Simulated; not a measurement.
Geometry optimisation: input, command and trajectory.

```yaml
crystal:
  lattice:
    - [3.8614387226, 0.0, 0.0]
    - [-1.9307193613, 3.3441040289, 0.0]
    - [0.0, 0.0, 6.5559664965]
  atoms:
    - { symbol: Ca, position: [0.0, 0.0, 0.0] }
    - { symbol: Be, position: [0.3333333333, 0.6666666667, 0.26] }
    - { symbol: Be, position: [0.6666666667, 0.3333333333, 0.74] }
    - { symbol: Ge, position: [0.3333333333, 0.6666666667, 0.62] }
    - { symbol: Ge, position: [0.6666666667, 0.3333333333, 0.38] }
basis:
  ecutwfc: 420
kpoints:
  mp_grid: { grid: [6, 6, 4] }
hamiltonian:
  xc: pbe
scf:
  occupations: { method: gaussian, width: 0.1 }
  lower_state_search: "off"
output:
  forces: true
  stress: true
  eigenvalues: true
relax:
  adjacent_minimum: "off"
  f_tol: 0.04
  max_steps: 70
  cell: { stress_tol: 0.4 }
```

```bash
dft run input.yaml --threads 1 --pin off --max-ram 2560MiB --backend cpu --events-out ev --progress --plain --runs-dir out
```

All numbers below come from DFT PBE, scalar-relativistic, plane waves, PAW.

Of 6 frames 6 are shown, positions in Å and forces in eV/Å; the SCF threshold varies from step to step. Steps run on the plane waves of an earlier cell, with a Pulay correction in the pressure. The basis is chosen afresh for the last frame, the zero of the energies, and at times for earlier ones too; energy and pressure step there, also at an unchanged geometry.

```xyz
5
Lattice="3.8614 0.0000 0.0000 -1.9307 3.3441 0.0000 0.0000 0.0000 6.5560" Properties=species:S:1:pos:R:3:forces:R:3 pbc="T T T" step=1 free_energy_over_end_meV_per_atom=279.26 pressure_GPa=4.60
Ca    0.0000    0.0000    0.0000    0.0000    0.0000    0.0000
Be    0.0000    2.2294    1.7046    0.0000    0.0000    0.8808
Be    1.9307    1.1147    4.8514    0.0000    0.0000   -0.8808
Ge    0.0000    2.2294    4.0647    0.0000    0.0000    2.0137
Ge    1.9307    1.1147    2.4913    0.0000    0.0000   -2.0137
5
Lattice="3.9466 0.0000 0.0000 -1.9733 3.4179 0.0000 0.0000 0.0000 6.8193" Properties=species:S:1:pos:R:3:forces:R:3 pbc="T T T" step=2 free_energy_over_end_meV_per_atom=113.61 pressure_GPa=-0.69
Ca    0.0000    0.0000    0.0000    0.0000    0.0000    0.0000
Be    0.0000    2.2786    1.9731    0.0000    0.0000    0.4323
Be    1.9733    1.1393    4.8462    0.0000    0.0000   -0.4323
Ge    0.0000    2.2786    4.3839    0.0000    0.0000    1.1903
Ge    1.9733    1.1393    2.4354    0.0000    0.0000   -1.1903
5
Lattice="3.9947 0.0000 0.0000 -1.9973 3.4595 0.0000 0.0000 0.0000 6.6742" Properties=species:S:1:pos:R:3:forces:R:3 pbc="T T T" step=3 free_energy_over_end_meV_per_atom=23.43 pressure_GPa=-1.11
Ca    0.0000    0.0000    0.0000    0.0000    0.0000    0.0000
Be    0.0000    2.3063    2.0454    0.0000    0.0000    0.2733
Be    1.9973    1.1532    4.6288    0.0000    0.0000   -0.2733
Ge    0.0000    2.3063    4.4920    0.0000    0.0000    0.5241
Ge    1.9973    1.1532    2.1821    0.0000    0.0000   -0.5241
5
Lattice="4.0034 0.0000 0.0000 -2.0017 3.4670 0.0000 0.0000 0.0000 6.5385" Properties=species:S:1:pos:R:3:forces:R:3 pbc="T T T" step=4 free_energy_over_end_meV_per_atom=2.15 pressure_GPa=-0.19
Ca    0.0000    0.0000    0.0000    0.0000    0.0000    0.0000
Be    0.0000    2.3113    2.0839    0.0000    0.0000    0.1244
Be    2.0017    1.1557    4.4547    0.0000    0.0000   -0.1244
Ge    0.0000    2.3113    4.5234    0.0000    0.0000    0.0263
Ge    2.0017    1.1557    2.0151    0.0000    0.0000   -0.0263
5
Lattice="3.9867 0.0000 0.0000 -1.9934 3.4526 0.0000 0.0000 0.0000 6.5742" Properties=species:S:1:pos:R:3:forces:R:3 pbc="T T T" step=5 free_energy_over_end_meV_per_atom=0.19 pressure_GPa=0.15
Ca    0.0000    0.0000    0.0000    0.0000    0.0000    0.0000
Be    0.0000    2.3017    2.1427    0.0000    0.0000    0.0355
Be    1.9934    1.1509    4.4315    0.0000    0.0000   -0.0355
Ge    0.0000    2.3017    4.5574    0.0000    0.0000    0.0167
Ge    1.9934    1.1509    2.0167    0.0000    0.0000   -0.0167
5
Lattice="3.9867 0.0000 0.0000 -1.9934 3.4526 0.0000 0.0000 0.0000 6.5742" Properties=species:S:1:pos:R:3:forces:R:3 pbc="T T T" step=6 free_energy_over_end_meV_per_atom=0.00 pressure_GPa=0.16
Ca    0.0000    0.0000    0.0000    0.0000    0.0000    0.0000
Be    0.0000    2.3017    2.1427    0.0000    0.0000    0.0355
Be    1.9934    1.1509    4.4315    0.0000    0.0000   -0.0355
Ge    0.0000    2.3017    4.5574    0.0000    0.0000    0.0167
Ge    1.9934    1.1509    2.0167    0.0000    0.0000   -0.0167
```

The start puts this composition into another compound's structure type, which needn't suit it. At the end the space group is P-3m1 (tolerance 0.05 Å).

The run took 24 s on 1 thread of Arm Neoverse V1, with other jobs on the host, peak memory 0.37 GiB.

The k mesh is coarse.